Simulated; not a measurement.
Input deck for the program, then the block of the output on the nuclei.

The cell is an entry of the Crystallography Open Database (COD), its atoms then relaxed with PBE in this cell.

```yaml
crystal:
  lattice:
    - [-3.6515, 3.6515, 3.292]
    - [3.6515, -3.6515, 3.292]
    - [3.6515, 3.6515, -3.292]
  atoms:
    - { symbol: V, position: [0.5, 0.5, 0.0] }
    - { symbol: V, position: [0.25, 0.75, 0.5] }
    - { symbol: Bi, position: [0.75, 0.25, 0.5] }
    - { symbol: Bi, position: [0.0, 0.0, 0.0] }
    - { symbol: O, position: [0.1508117925, 0.3324979492, 0.8183138433] }
    - { symbol: O, position: [0.0824979492, 0.7641841059, 0.6816861567] }
    - { symbol: O, position: [0.5141841059, 0.3324979492, 0.1816861567] }
    - { symbol: O, position: [0.0824979492, 0.4008117925, 0.3183138433] }
    - { symbol: O, position: [0.5991882075, 0.9175020508, 0.6816861567] }
    - { symbol: O, position: [0.6675020508, 0.8491882075, 0.1816861567] }
    - { symbol: O, position: [0.2358158941, 0.9175020508, 0.3183138433] }
    - { symbol: O, position: [0.6675020508, 0.4858158941, 0.8183138433] }
kpoints:
  mp_grid: { grid: [4, 4, 4] }
scf:
  occupations: { method: fermi_dirac, width: 0.02 }
hamiltonian:
  xc: r2scan
  pseudopotentials: { kind: paw }
output:
  forces: true
  stress: true
  populations: true
  efg:
    quadrupole_moments_barn: { V: -0.052, Bi: -0.516, O: -0.02558 }
    contact_densities: true
```

```sh
dft run input.yaml --threads 1 --pin off --max-ram 2560MiB --backend cpu --events-out ev --progress --plain --runs-dir out
```

Of the output, the block on the nuclei alone is shown; the set-up, the SCF iterations, energies, forces and stress are cut. One atom of each set with nearly equal values is shown.

```
--- PAW observables at the nuclei: V_zz in 10²¹ V/m², potentials from the cell's mean, atoms counted from 1 ---
  atom   1  V  V_zz =    -3.346205   η = 0.0000   by run symmetry: allowed   C_q = +4.2074 MHz
            electrostatic potential = -2687.951111 V   contact ρ = 65950.183826 e/Å³
  atom   3  Bi V_zz =   +13.315027   η = 0.0000   by run symmetry: allowed   C_q = -166.1293 MHz
            electrostatic potential = -17826.320942 V   contact ρ = 17899483.667413 e/Å³
  atom   5  O  V_zz =    -3.436607   η = 0.7091   by run symmetry: allowed   C_q = +2.1256 MHz
            electrostatic potential = -623.498528 V   contact ρ = 2154.217585 e/Å³
```

The run took 21 s of wall time (21 s of CPU time) and 0.97 GiB at its peak, on 1 thread of Intel Xeon Platinum 8488C (Sapphire Rapids) (x86_64; 2 cores open to the job, memory cap 2.5 GiB, no GPU), a shared host with a load of 0.5 a core.

At this cell the principal stresses reach 6 GPa in size with r2SCAN, which can matter for small gradients. The largest force is 0.3 eV/Å, so the atoms aren't at the calculated equilibrium and relaxing them would move these values. Spin–orbit coupling is left out, which by the program's warning shifts gradients at and beside heavy atoms such as Bi by some per cent, and by up to a factor of two.
